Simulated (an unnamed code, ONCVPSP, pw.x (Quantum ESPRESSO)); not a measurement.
**What a changed setting does to a pw.x run (fcc Mo)**

Potential: optimised norm-conserving Vanderbilt (ONCV), ONCVPSP 4.0.1.1 (patched build), PBE; core [Ar] 3d10, reference 4s2 4p6 4d5; waves: 4s: rc 1.70 bohr, ncon 4, nbas 7, qcut 9.3 1/bohr, 2 projectors, debl 2.5 Ha; 4p: rc 1.45 bohr, ncon 5, nbas 9, qcut 11.2 1/bohr, 2 projectors, debl 0.8 Ha; 4d: rc 1.55 bohr, ncon 4, nbas 7, qcut 5.2 1/bohr, 1 projector; local part: polynomial inside 1.25 bohr (lpopt 3, dvloc0 0 Ha); core correction: Teter function, fcfact 4.75, rcfact 1.5. In the s channel the program set the typed energies aside and used -2.613, 0.250 Ha. In the p channel the program set the typed energies aside and used -1.664, 0.250 Ha.

The reference run (k-mesh 14³, cutoffs 160/640 Ry, Fermi–Dirac 0.01 Ry, mixing_beta 0.4, conv_thr 1e-9, no spin) gives 0.79 GPa at 16.027 Å³/atom, where all-electron LAPW gives 0.44 GPa. This run, with its own iteration cap, changes input_dft to pbee, a wrong or extreme entry chosen on purpose.

```
&control
  calculation='scf', prefix='x', pseudo_dir='./', outdir='./tmp', tstress=.true., disk_io='none'
/
&system
  ibrav=0, nat=1, ntyp=1, ecutwfc=160, ecutrho=640, nbnd=15,
  occupations='smearing', smearing='fd', degauss=0.01, input_dft='pbee'
/
&electrons
  conv_thr=1e-09, mixing_beta=0.4, electron_maxstep=70
/
ATOMIC_SPECIES
Mo 1.0 Mo.UPF
CELL_PARAMETERS angstrom
  0.00000000 2.00112437 2.00112437
  2.00112437 0.00000000 2.00112437
  2.00112437 2.00112437 0.00000000
ATOMIC_POSITIONS crystal
Mo 0.0000 0.0000 0.0000
K_POINTS automatic
14 14 14 0 0 0
```

```bash
pw.x < Mo.scf.in > Mo.scf.out
```

How does the run end?

It converges in 11 iterations; the free energy moves by +375.39 eV/atom and the pressure by +223.60 GPa. The name is a misspelling that pw.x reads only in part, so most of exchange and correlation is missing and the result is not meaningful.

```
Exchange-correlation= PBEE
     Message from routine setup:
     using ibrav=0 with symmetry is DISCOURAGED, use correct ibrav instead
     lattice parameter (alat)  =       5.3480  a.u.
     unit-cell volume          =     108.1556 (a.u.)^3
     number of electrons       =        14.00
     number of Kohn-Sham states=           15
     kinetic-energy cutoff     =     160.0000  Ry
     charge density cutoff     =     640.0000  Ry
     scf convergence threshold =      1.0E-09
     Exchange-correlation= PBEE
     number of k points=   104  Fermi-Dirac smearing, width (Ry)=  0.0100
     iteration #  1     ecut=   160.00 Ry     beta= 0.40
     total energy              =    -119.09246644 Ry
     estimated scf accuracy    <       4.12555425 Ry
     iteration #  2     ecut=   160.00 Ry     beta= 0.40
     total energy              =    -119.32210092 Ry
     estimated scf accuracy    <       0.35048042 Ry
     iteration #  3     ecut=   160.00 Ry     beta= 0.40
     total energy              =    -119.42733382 Ry
     estimated scf accuracy    <       0.00431935 Ry
     [... 5 iterations left out ...]
     iteration #  9     ecut=   160.00 Ry     beta= 0.40
     total energy              =    -119.42881353 Ry
     estimated scf accuracy    <          1.6E-09 Ry
     iteration # 10     ecut=   160.00 Ry     beta= 0.40
     total energy              =    -119.42881353 Ry
     estimated scf accuracy    <          2.2E-09 Ry
     iteration # 11     ecut=   160.00 Ry     beta= 0.40
     the Fermi energy is    35.8049 ev
!    total energy              =    -119.42881353 Ry
     estimated scf accuracy    <          6.1E-11 Ry
     smearing contrib. (-TS)   =      -0.00514822 Ry
     The total energy is F=E-TS. E is the sum of the following terms:
     one-electron contribution =     -14.48824423 Ry
     hartree contribution      =      14.10393937 Ry
     xc contribution           =      -0.22213600 Ry
     ewald contribution        =    -118.81722445 Ry
     convergence has been achieved in  11 iterations
          total   stress  (Ry/bohr**3)                   (kbar)     P=     2243.90
     Message from routine punch:
     Nothing written, as per user request (disk_io='none')
```

The run took about 3.5 min on one core of a shared host (Neoverse-N1, 64 threads, 124 GiB, load 51).

The version of Quantum ESPRESSO was 7.5.
